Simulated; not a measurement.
Input and output of a relaxation of cell and atoms on BiB2P as one 4-atom ordering (P-4m2) on the zincblende lattice (r2SCAN). The starting cell comes from a relaxation with PBE.

Input (YAML):
```yaml
crystal:
  lattice:
    - [3.5140884431, 0.0, 0.0]
    - [0.0, 3.5140884431, 0.0]
    - [0.0, 0.0, 5.1029514002]
  atoms:
    - { symbol: P, position: [0.0, 0.0, 0.0] }
    - { symbol: B, position: [0.0, 0.5, 0.7962555016] }
    - { symbol: Bi, position: [0.5, 0.5, 0.5] }
    - { symbol: B, position: [0.5, 0.0, 0.2037444984] }
kpoints:
  mp_grid: { grid: [6, 6, 4] }
hamiltonian:
  xc: r2scan
scf:
  occupations: { method: fermi_dirac, width: 0.02 }
relax:
  f_tol: 0.005
  cell: {}
```

Run as `dft run input.yaml --threads 2 --pin off --max-ram 2211MiB --backend cpu --events-out ev --progress --plain --runs-dir out`.

Question: What does the program print?

Answer: What the program printed (shortened):
```
Functional definition: r2SCAN
Crystal: 4 atoms, lattice volume = 63.015 Å³
Basis set: ecut = 500 eV, 1603 PW (Γ)
Bands: 17, of which v1, the nominal top of the filled ones, is band 13 counted from 1 (12 counted from 0)
Symmetry: 8 space group operations
Space group: P-4m2 (ITA 115)
k-points: 30 of 144 (time reversal used)
SCF iter   1: HF=-13481.846715 eV  Δρ=5.48e-3  dr2=2.15e-2
SCF iter   2: HF=-13481.897685 eV  Δρ=3.58e-3  dr2=7.93e-3
SCF iter   3: HF=-13481.896824 eV  Δρ=5.65e-4  dr2=3.34e-4
SCF iter   4: HF=-13481.896831 eV  Δρ=2.35e-4  dr2=5.17e-5
SCF iter   5: HF=-13481.896855 eV  Δρ=5.71e-5  dr2=3.55e-6
SCF iter   6: HF=-13481.896856 eV  Δρ=1.57e-5  dr2=3.32e-7
SCF iter   7: HF=-13481.896856 eV  Δρ=5.18e-6  dr2=2.61e-8
SCF 1 converged in 7 iterations: F = -13481.896856 eV  dr2 = 2.61e-8
relax step 1: F+E_penalty+E_count = -13481.89685578 eV  max|allowed force component| = 1.001e-1 eV/Å  Δτ_max = 0.0000 Å  P = -1.335 GPa  Ω = 63.015 Å³
SCF 2 converged in 5 iterations: F = -13481.899288 eV  dr2 = 3.41e-7
relax step 2: F+E_penalty+E_count = -13481.89928756 eV  max|allowed force component| = 1.261e-1 eV/Å  Δτ_max = 0.0117 Å  P = +0.401 GPa  Ω = 62.155 Å³
SCF 3 converged in 5 iterations: F = -13481.900322 eV  dr2 = 1.41e-7
relax step 3: F+E_penalty+E_count = -13481.90032209 eV  max|allowed force component| = 1.109e-2 eV/Å  Δτ_max = 0.0063 Å  P = -0.059 GPa  Ω = 62.358 Å³
SCF 4 converged in 4 iterations: F = -13481.900349 eV  dr2 = 1.44e-8
relax step 4: F+E_penalty+E_count = -13481.90034870 eV  max|allowed force component| = 4.340e-4 eV/Å  Δτ_max = 0.0007 Å  P = -0.028 GPa  Ω = 62.337 Å³
SCF 5 converged in 3 iterations: F = -13481.900358 eV  dr2 = 1.67e-8
relax step 5: F+E_penalty+E_count = -13481.90035759 eV  max|allowed force component| = 6.922e-4 eV/Å  Δτ_max = 0.0001 Å  P = +0.003 GPa  Ω = 62.321 Å³
SCF 6 converged in 5 iterations: F = -13481.900247 eV  dr2 = 1.27e-11
relax step 6: F+E_penalty+E_count = -13481.90024706 eV  max|allowed force component| = 7.119e-4 eV/Å  Δτ_max = 0.0000 Å  P = +0.001 GPa  Ω = 62.321 Å³  (SCF on a basis re-selected at this cell)
Free energy (F): -13481.900247 eV
Internal energy: -13481.899857 eV  (E = F + TS)
E sigma→0 (E₀):  -13481.900052 eV
Entropy (-TS):   -0.000390 eV (-0.097 meV/atom)
Fermi energy:    11.075980 eV
--- Per-component energies (eV) ---
  E_band       = -66.686626
  E_kinetic    = 467.804514
  E_local      = -1661.307094
  E_nonlocal   = 616.020536
  E_hartree    = 553.082225
  E_xc         = -260.044802
  E_vxc        = -300.971246
  E_paw        = -11426.451966
  E_vpaw       = -311.618672
  E_vtau       = 17.221154
  E_ewald      = -1771.750811
  E_core_change = 0.747821
  E_smearing   = -0.000390
--- Stress (GPa, compression-positive) ---
       -0.001915       0.000000       0.000000
        0.000000      -0.001915       0.000000
        0.000000       0.000000       0.007502
  P = ⅓ Tr σ = 0.0012 GPa (0.012 kbar)
--- Relaxed structure (5 steps of the walk, 5 accepted, 1 SCFs on fresh bases) ---
  F+E_penalty+E_count = -13481.90024706 eV   max|allowed force component| = 7.119e-4 eV/Å
  cell:  # Å, volume = 62.3211 Å³
    - [3.500851, 0.000000, 0.000000]
    - [0.000000, 3.500851, 0.000000]
    - [0.000000, 0.000000, 5.084964]
  atoms:
    - { symbol: P, position: [0.000000, 0.000000, 0.000000] }
    - { symbol: B, position: [0.000000, 0.500000, 0.795352] }
    - { symbol: Bi, position: [0.500000, 0.500000, 0.500000] }
    - { symbol: B, position: [0.500000, 0.000000, 0.204648] }
```
Iteration counts and the last digits belong to this one run.

The walk took 5 steps and changed the volume by -1.1 %. The last SCF, on a fresh basis, lies 0.8 meV an atom below the first. Final cell: it is tetragonal, P-4m2 (No. 115); a = 3.501 Å, c = 5.085 Å in the conventional setting, 15.58 Å³ an atom. P has 4 B at 2.04 Å; B has 2 P at 2.04 Å and 2 Bi at 2.31 Å; Bi has 4 B at 2.31 Å and 4 Bi at 3.50 Å.

All values are calculated for a non-magnetic cell, which may be hypothetical.

Overlapping bands make a metal at that level, for which these meshes are coarse; small forces, stresses and energy differences are uncertain. A small overlap in a semilocal functional can be an artefact that a hybrid or GW lifts.

Wall times with 4 atoms in the input: PBE band structure, 12 s; PBE relaxation, 32 s; r2SCAN relaxation, 38 s. They ran on 2 threads (processor not recorded). The times give a sense of scale, and aren't a controlled comparison. The program was a development build.
